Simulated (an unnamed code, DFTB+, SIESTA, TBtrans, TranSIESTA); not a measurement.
# Green-function transport: 1,2-ethanediamine between two C chains (relaxed at zero bias, lead layers held)

A study of how the conductance of 1,2-ethanediamine between two C chains (relaxed at zero bias, lead layers held) changes with the level of theory. The current runs along the third cell vector; the first and last atoms are layers of the leads.

Method: PBE, numerical atomic orbitals (DZP), PseudoDojo norm-conserving files converted to PSML; other levels are named step by step, in the first sound run; inputs show where later runs differ, in SIESTA 5.4.2, the unnamed code, TranSIESTA 5.4.2, TBtrans 5.4.2 and DFTB+ 25.1 with libNEGF.

## Step 1: Set-up

The cell holds 28 atoms: 18 C, 2 N and 8 H. Cell: a = 9.000 Å, b = 9.000 Å, c = 25.586 Å, α = 90.0°, β = 90.0°, γ = 90.0°. Regions: left electrode layer, 6 atoms (6 C); scattering region, 16 atoms (6 C, 2 N and 8 H); right electrode layer, 6 atoms (6 C). Vacuum lies along a and b. The structure's axis is c.

## Step 2: Relaxation with the leads held

Contact distances set the coupling to the leads, so they are relaxed before any transport step; the lead layers are held so that they stay copies of the electrode cell.

RELAX.fdf reads:

```
SystemLabel RELAX
NumberOfAtoms 28
NumberOfSpecies 3
%block ChemicalSpeciesLabel
  1 6 C
  2 7 N
  3 1 H
%endblock ChemicalSpeciesLabel
LatticeConstant 1.0 Ang
%block LatticeVectors
  9.000000 0.000000 0.000000
  0.000000 9.000000 0.000000
  0.000000 0.000000 25.586153
%endblock LatticeVectors
AtomicCoordinatesFormat Ang
%block AtomicCoordinatesAndAtomicSpecies
  4.500000 4.500000 0.640000 1
  4.500000 4.500000 1.920000 1
  4.500000 4.500000 3.200000 1
  4.500000 4.500000 4.480000 1
  4.500000 4.500000 5.760000 1
  4.500000 4.500000 7.040000 1
  4.500000 4.500000 8.320000 1
  4.500000 4.500000 9.600000 1
  4.080134 4.499999 10.946036 2
  3.465253 5.313597 10.958685 3
  3.465264 3.686390 10.958691 3
  5.565838 5.381607 12.117901 3
  5.565845 3.618416 12.117911 3
  4.915457 4.500009 12.144955 1
  4.084548 4.500015 13.441197 1
  3.434153 3.618429 13.468245 3
  3.434175 5.381618 13.468247 3
  5.534741 3.686398 14.627462 3
  5.534744 5.313608 14.627475 3
  4.919868 4.500004 14.640118 2
  4.500000 4.500000 15.986153 1
  4.500000 4.500000 17.266153 1
  4.500000 4.500000 18.546153 1
  4.500000 4.500000 19.826153 1
  4.500000 4.500000 21.106153 1
  4.500000 4.500000 22.386153 1
  4.500000 4.500000 23.666153 1
  4.500000 4.500000 24.946153 1
%endblock AtomicCoordinatesAndAtomicSpecies
XC.Functional GGA
XC.Authors PBE
PAO.BasisSize DZP
PAO.EnergyShift 0.01 Ry
PAO.SplitNorm 0.15
Mesh.Cutoff 300 Ry
ElectronicTemperature 800 K
Spin non-polarized
MaxSCFIterations 100
SCF.MustConverge false
SCF.DM.Tolerance 0.0002
SCF.H.Tolerance 0.002 eV
SCF.Mixer.Method Pulay
SCF.Mixer.Weight 0.1
SCF.Mixer.History 10
WriteMullikenPop 1
%block kgrid.MonkhorstPack
  1 0 0 0.0
  0 1 0 0.0
  0 0 4 0.0
%endblock kgrid.MonkhorstPack
MD.TypeOfRun Broyden
MD.Steps 40
MD.MaxForceTol 0.05 eV/Ang
MD.MaxDispl 0.15 Ang
Geometry.Must.Converge false
WriteForces true
WriteMDXmol true
%block Geometry.Constraints
  atom [1 -- 6]
  atom [23 -- 28]
%endblock Geometry.Constraints
```

Started as:

```sh
OMP_NUM_THREADS=1 mpirun -n 2 siesta RELAX.fdf > relax.out
```

Output:

```text
[set-up: chosen lines alone; mixer, timer, moment and ruler lines and repeats of a warning are left out throughout]
                           *  WELCOME TO SIESTA  *
reinit: Reading from file RELAX.fdf
reinit: System Label: RELAX
%block PAO.Basis                 # Define Basis set
# WARNING: This information might be incomplete!
C                     2                    # Species label, number of l-shells
 n=2   0   2                         # n, l, Nzeta
   4.484      3.048
   1.000      1.000
 n=2   1   2 P   1                   # n, l, Nzeta, Polarization, NzetaPol
   5.436      3.692
   1.000      1.000
N                     2                    # Species label, number of l-shells
 n=2   0   2                         # n, l, Nzeta
   3.944      2.617
   1.000      1.000
 n=2   1   2 P   1                   # n, l, Nzeta, Polarization, NzetaPol
   4.781      3.167
   1.000      1.000
H                     1                    # Species label, number of l-shells
 n=1   0   2 P   1                   # n, l, Nzeta, Polarization, NzetaPol
   5.233      3.529
   1.000      1.000
%endblock PAO.Basis
siesta: System type = chain
initatomlists: Number of atoms, orbitals, and projectors:     28   300   200
redata: Spin configuration                          = none
redata: Mesh Cutoff                                 =   300.0000 Ry
redata: Max. number of SCF Iter                     =      100
Total number of electrons:    90.000000
siesta: k-grid: Number of k-points = 3
  [ 1 -- 6 ]
  [ 23 -- 28 ]
                        Begin Broyden opt. move =      0
Attempting to read DM from file... Failed...
InitMesh: MESH = 96 x 96 x 270 = 2488320
InitMesh: Mesh cutoff (required, used) =   300.000   307.765 Ry
[...]
iscf     Eharris(eV)        E_KS(eV)     FreeEng(eV)     dDmax    Ef(eV) dHmax(eV)
   scf:    1    -3562.991441    -3590.351005    -3590.528380  1.935495 -5.482783 15.116499
   scf:    2    -3610.606351    -3604.483030    -3604.651057  0.181643 -4.939267  7.487878
   scf:    3    -3609.431976    -3607.266137    -3607.428749  0.115752 -4.387098  4.962984
   scf:    4    -3610.623760    -3609.492364    -3609.637130  0.206718 -3.428471  2.478621
   scf:    5    -3609.795452    -3609.810455    -3609.959250  0.035995 -3.217849  1.231771
   scf:    6    -3607.472167    -3609.190427    -3609.334292  0.164538 -2.919215  2.942331
   scf:    7    -3610.244440    -3609.842270    -3609.982237  0.088699 -2.960374  1.176740
   scf:    8    -3609.866368    -3609.854612    -3609.995172  0.002826 -2.962568  1.107964
   scf:    9    -3609.977277    -3609.951083    -3610.098875  0.034266 -3.010459  0.141660
   scf:   10    -3609.951748    -3609.951445    -3610.099360  0.000858 -3.010165  0.103444
   scf:   11    -3609.951573    -3609.951804    -3610.100244  0.002472 -3.017262  0.012334
   scf:   12    -3609.952175    -3609.951998    -3610.100274  0.000670 -3.019982  0.005242
[... 147 or more further cycles, with the geometry moves between them ...]
   scf:    1    -3612.722304    -3612.742001    -3612.746601  0.002930 -3.655041  0.123835
   scf:    2    -3612.433916    -3612.643516    -3612.647699  0.021010 -3.656511  1.116657
   scf:    3    -3612.752667    -3612.743267    -3612.747823  0.018914 -3.655091  0.009836
   scf:    4    -3612.743289    -3612.743280    -3612.747838  0.000160 -3.654880  0.005243
   scf:    5    -3612.743283    -3612.743282    -3612.747842  0.000078 -3.654726  0.002401
   scf:    6    -3612.743281    -3612.743282    -3612.747842  0.000031 -3.654657  0.001191
SCF Convergence by DM+H criterion
max |DM_out - DM_in|         :     0.0000308050
max |H_out - H_in|      (eV) :     0.0011914703
SCF cycle converged after 6 iterations
[...]
siesta: E_KS(eV) =            -3612.7433
[...]
Max    0.058197    constrained
[...]
Begin Broyden opt. move =     17
[...]
InitMesh: MESH = 96 x 96 x 270 = 2488320
InitMesh: Mesh cutoff (required, used) =   300.000   307.765 Ry
[...]
iscf     Eharris(eV)        E_KS(eV)     FreeEng(eV)     dDmax    Ef(eV) dHmax(eV)
   scf:    1    -3612.770426    -3612.745273    -3612.749714  0.002295 -3.655478  0.090710
   scf:    2    -3612.699908    -3612.731112    -3612.735809  0.013329 -3.659663  0.442343
   scf:    3    -3612.747744    -3612.745793    -3612.750268  0.011434 -3.656514  0.022694
   scf:    4    -3612.745813    -3612.745808    -3612.750290  0.000273 -3.656976  0.008149
   scf:    5    -3612.745817    -3612.745814    -3612.750297  0.000116 -3.657300  0.002181
   scf:    6    -3612.745815    -3612.745815    -3612.750297  0.000021 -3.657338  0.001291
SCF Convergence by DM+H criterion
max |DM_out - DM_in|         :     0.0000212099
max |H_out - H_in|      (eV) :     0.0012914265
SCF cycle converged after 6 iterations
[...]
siesta: E_KS(eV) =            -3612.7458
[...]
Max    0.044119    constrained
[...]
outcoor: Relaxed atomic coordinates (Ang):
[...]
siesta: Final energy (eV):
siesta:  Band Struct. =   -1162.035426
siesta:       Kinetic =    2456.332630
siesta:       Hartree =    5091.806802
siesta:         Edftu =       0.000000
siesta:       Eso     =       0.000000
siesta:    Ext. field =       0.000000
siesta:         Exch. =   -1164.698808
siesta:         Corr. =    -103.918695
siesta:     Bulk bias =       0.000000
siesta:   Exch.-corr. =   -1268.617503
siesta:  Ion-electron =  -12403.022744
siesta:       Ion-ion =    2510.755000
siesta:       Ekinion =       0.000000
siesta: D3 dispersion =       0.000000
siesta:         Total =   -3612.745815
siesta:         Fermi =      -3.657338
siesta: Atomic forces (eV/Ang):
siesta:      1   -0.001326   -0.000000    0.268830
siesta:      2    0.003297    0.000000   -0.305899
siesta:      3    0.003391    0.000000    0.371577
siesta:      4   -0.011243   -0.000000   -0.549313
siesta:      5   -0.137226   -0.000001    0.782058
siesta:      6    0.089723   -0.000000    2.463132
siesta:      7    0.017545    0.000001   -0.002145
siesta:      8    0.029158    0.000002   -0.004052
siesta:      9    0.036268   -0.000009   -0.015165
siesta:     10    0.042122   -0.001301   -0.035200
siesta:     11    0.042125    0.001310   -0.035202
siesta:     12    0.022223    0.009153    0.044107
siesta:     13    0.022223   -0.009157    0.044102
siesta:     14    0.023272    0.000004    0.011999
siesta:     15   -0.023309    0.000014   -0.011961
siesta:     16   -0.022276   -0.009225   -0.044119
siesta:     17   -0.022273    0.009214   -0.044117
siesta:     18   -0.042195    0.001380    0.035250
siesta:     19   -0.042174   -0.001342    0.035249
siesta:     20   -0.036108   -0.000047    0.015028
siesta:     21   -0.030040    0.000003    0.001501
siesta:     22   -0.016578    0.000001    0.006278
siesta:     23   -0.089713    0.000001   -2.464175
siesta:     24    0.137235    0.000001   -0.782542
siesta:     25    0.011245   -0.000000    0.549632
siesta:     26   -0.003393   -0.000000   -0.371782
siesta:     27   -0.003297   -0.000000    0.305888
siesta:     28    0.001326    0.000000   -0.268980
siesta: ----------------------------------------
siesta:    Tot    0.000005    0.000001   -0.000020
[...]
WARNING: BASIS_ENTHALPY and BASIS_HARRIS_ENTHALPY files are deprecated. They will be removed in future releases.
[...]
Mulliken Atomic Populations:
Atom #   charge [q] valence [e]  Species
     1    -0.010349    4.010349  C
     2    -0.011918    4.011918  C
     3    -0.014752    4.014752  C
     4    -0.028188    4.028188  C
     5    -0.034550    4.034550  C
     6    -0.012558    4.012558  C
     7    -0.065736    4.065736  C
     8    -0.341560    4.341560  C
     9     0.614614    4.385386  N
    10    -0.079419    1.079419  H
    11    -0.079419    1.079419  H
    12    -0.149055    1.149055  H
    13    -0.149055    1.149055  H
    14     0.361931    3.638069  C
    15     0.361933    3.638067  C
    16    -0.149055    1.149055  H
    17    -0.149054    1.149054  H
    18    -0.079416    1.079416  H
    19    -0.079417    1.079417  H
    20     0.614622    4.385378  N
    21    -0.341561    4.341561  C
    22    -0.065727    4.065727  C
    23    -0.012566    4.012566  C
    24    -0.034547    4.034547  C
    25    -0.028184    4.028184  C
    26    -0.014749    4.014749  C
    27    -0.011916    4.011916  C
    28    -0.010348    4.010348  C
--------------------
 Total    -0.000000
[...]
Job completed
Job completed
```

The job ended after 6.3 min (2 MPI ranks of Intel Xeon 6975P-C (Granite Rapids), shared host; peak memory 0.77 GiB).

The steps of the relaxation:

```tsv
step	energy less that of the first step (eV)
1	0.0000
2	-0.8325
3	-1.0769
4	-1.5201
5	-1.9773
6	-2.3880
7	-2.5224
8	-2.5970
9	-2.6418
10	-2.6680
11	-2.6847
12	-2.7140
13	-2.7692
14	-2.7737
15	-2.7800
16	-2.7891
17	-2.7912
```

The atoms that moved most (Å):

```tsv
atom	dx	dy	dz	length
C8	0.536	0.000	0.003	0.536
C21	-0.536	0.000	-0.003	0.536
H10	-0.060	0.020	-0.105	0.122
H11	-0.060	-0.020	-0.105	0.122
H19	0.060	0.020	0.105	0.122
H18	0.060	-0.020	0.105	0.122
H16	0.015	-0.009	0.120	0.122
H17	0.015	0.009	0.120	0.122
```

Final coordinates:

```cif
data_structure
_symmetry_space_group_name_H-M 'P 1'
_symmetry_Int_Tables_number 1
_cell_length_a 9.0000
_cell_length_b 9.0000
_cell_length_c 25.5862
_cell_angle_alpha 90.000
_cell_angle_beta 90.000
_cell_angle_gamma 90.000
_cell_volume 2072.48
loop_
_atom_site_label
_atom_site_type_symbol
_atom_site_fract_x
_atom_site_fract_y
_atom_site_fract_z
_atom_site_occupancy
C1 C 0.50000 0.50000 0.02501 1
C2 C 0.50000 0.50000 0.07504 1
C3 C 0.50000 0.50000 0.12507 1
C4 C 0.50000 0.50000 0.17509 1
C5 C 0.50000 0.50000 0.22512 1
C6 C 0.50000 0.50000 0.27515 1
C7 C 0.49962 0.50000 0.32728 1
C8 C 0.55955 0.50000 0.37534 1
N9 N 0.44845 0.50000 0.42486 1
H10 H 0.37842 0.59263 0.42421 1
H11 H 0.37842 0.40736 0.42421 1
H12 H 0.61679 0.59897 0.46891 1
H13 H 0.61679 0.40103 0.46891 1
C14 C 0.54327 0.50000 0.47373 1
C15 C 0.45673 0.50000 0.52627 1
H16 H 0.38321 0.40104 0.53109 1
H17 H 0.38322 0.59897 0.53109 1
H18 H 0.62158 0.40737 0.57579 1
H19 H 0.62158 0.59264 0.57579 1
N20 N 0.55155 0.50000 0.57514 1
C21 C 0.44046 0.50000 0.62466 1
C22 C 0.50038 0.50000 0.67272 1
C23 C 0.50000 0.50000 0.72485 1
C24 C 0.50000 0.50000 0.77488 1
C25 C 0.50000 0.50000 0.82491 1
C26 C 0.50000 0.50000 0.87493 1
C27 C 0.50000 0.50000 0.92496 1
C28 C 0.50000 0.50000 0.97499 1
```

Numbers from this step:

* free energy: -3612.7503 eV
* Fermi energy: -3.657 eV
* orbitals: 300
* largest force component on a free atom: 0.04412 eV/Å
* geometry steps: 18

The path lists 17 of the run's 18 geometries; the energy of the last one is missing from the table. From the first geometry to the last the energy changes by -2.79 eV.

[end of part 1 of 8]

[Logs are printed without paths, hosts, clocks, repeated set-up lines and the standing remarks that a program may print on its own settings, such as how far it seeks lower states.]

[Hosts, paths, dates, database ids (printed as entryN), source tags and the programs' standing remarks are cut or masked in the printed files.]

[The hand estimate by Mott's formula is printed only where it lies within 25 % of the full integral.]
